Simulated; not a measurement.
## 6 guesses for B and where they end

All numbers below come from DFT PBE, scalar-relativistic, plane waves, PAW. Settings: cutoff 420 eV, Γ-centred meshes spaced at most about 0.3 Å⁻¹, and about 0.25 Å⁻¹ or finer for metals (2π included), Gaussian smearing. No spin polarisation in the final relaxations.

Each guess was relaxed in cell and atoms at zero pressure, within the symmetry of its start. Temperature and zero-point effects are left out. Coordination counts all near atoms (those within 1.25 times the shortest such distance or 1.15 times the sum of covalent radii; a plus sign parts nearer from farther groups; a slash parts the counts of unlike sites).

| guess | made from | start group | V start (Å³/atom) | end group | V end (Å³/atom) | coordination at the end | gap on mesh (eV) | E over the lowest end (meV/atom) |
| --- | --- | --- | --- | --- | --- | --- | --- | --- |
| 1 | 3-, 4-connected net of one element | Pna2_1 | 7.5 | Pna2_1 | 7.1 | B 6 | 0 | 0 |
| 2 | 5-connected net of one element | Immm | 6.8 | Immm | 7.0 | B 5/6/6+2 | 0 | 110 |
| 3 | 3-, 4-connected net of one element | P3_212 | 7.7 | P3_212 | 10.4 | B 4 | 0 | 404 |
| 4 | 5-connected net of one element | I4_1md | 6.8 | I4_1md | 7.4 | B 3+2/6 | 0 | 122 |
| 5 | 4-connected net of one element | R-3 | 6.3 | R-3 | 6.9 | B 5/6+1 | 0 | 200 |
| 6 | 3-, 4-connected net, elements by coordination | P6_222 | 10.0 | ? | ? | ? | ? | ? |

Guess 6 as it starts:

```xyz
9
Lattice="3.9036 0.0000 0.0000 -1.9518 3.3806 0.0000 0.0000 0.0000 6.8103" Properties=species:S:1:pos:R:3 pbc="T T T"
B     1.1466    0.0000    0.0000
B    -0.5733    0.9930    4.5402
B     1.3785    2.3876    2.2701
B    -1.3785    2.3876    4.5402
B     2.7570    0.0000    0.0000
B     0.5733    0.9930    2.2701
B     0.0000    0.0000    5.6752
B     0.0000    0.0000    3.4051
B     0.0000    0.0000    1.1350
```

Problem. Predict the end of this guess and its energy over the lowest end.

Solution. It ends in space group P6_222 (No. 180), with a = 4.454 Å, c = 5.493 Å, 10.5 Å³/atom and no gap. It lies 0.36 eV/atom over the lowest end, above guess 5 and below guess 3. Counting all near atoms, this end has B 3/6 and the lowest (guess 1) has B 6.

```yaml
crystal:
  lattice:
    - [4.45418, 0.00000, 0.00000]
    - [-2.22709, 3.85743, 0.00000]
    - [0.00000, 0.00000, 5.49348]
  atoms:
    - { symbol: B, position: [0.32029, 0.00000, 0.00000] }
    - { symbol: B, position: [0.00000, 0.32029, 0.66667] }
    - { symbol: B, position: [0.67971, 0.67971, 0.33333] }
    - { symbol: B, position: [0.00000, 0.67971, 0.66667] }
    - { symbol: B, position: [0.67971, 0.00000, 0.00000] }
    - { symbol: B, position: [0.32029, 0.32029, 0.33333] }
    - { symbol: B, position: [0.00000, 0.00000, 0.83333] }
    - { symbol: B, position: [0.00000, 0.00000, 0.50000] }
    - { symbol: B, position: [0.00000, 0.00000, 0.16667] }
```

For metals, differences of a few meV/atom aren't resolved. Weakly bound directions are ill-defined at this level, which has no dispersion term (Immm), and this can change margins and order among such cells. Cells relaxed within their symmetry can be saddle points. The part of the Crystallography Open Database at hand lists B in space groups No. 58, 134, 166; no cell shown has one of them. Some types were kept out of the candidates beforehand, so the set may lack a known form.

Cost: 6 of the runs behind this (PBE cell relaxation; inputs of 8 to 12 atoms) took 83 s to 10 min of wall time each (median 3.4 min), on one thread of various AMD EPYC and Arm Neoverse processors. Launch command: `dft run input.yaml --threads 1 --pin off --max-ram 2560MiB --backend cpu --events-out ev --progress --plain --runs-dir out`. The hosts were shared with other jobs. The program was a development build.
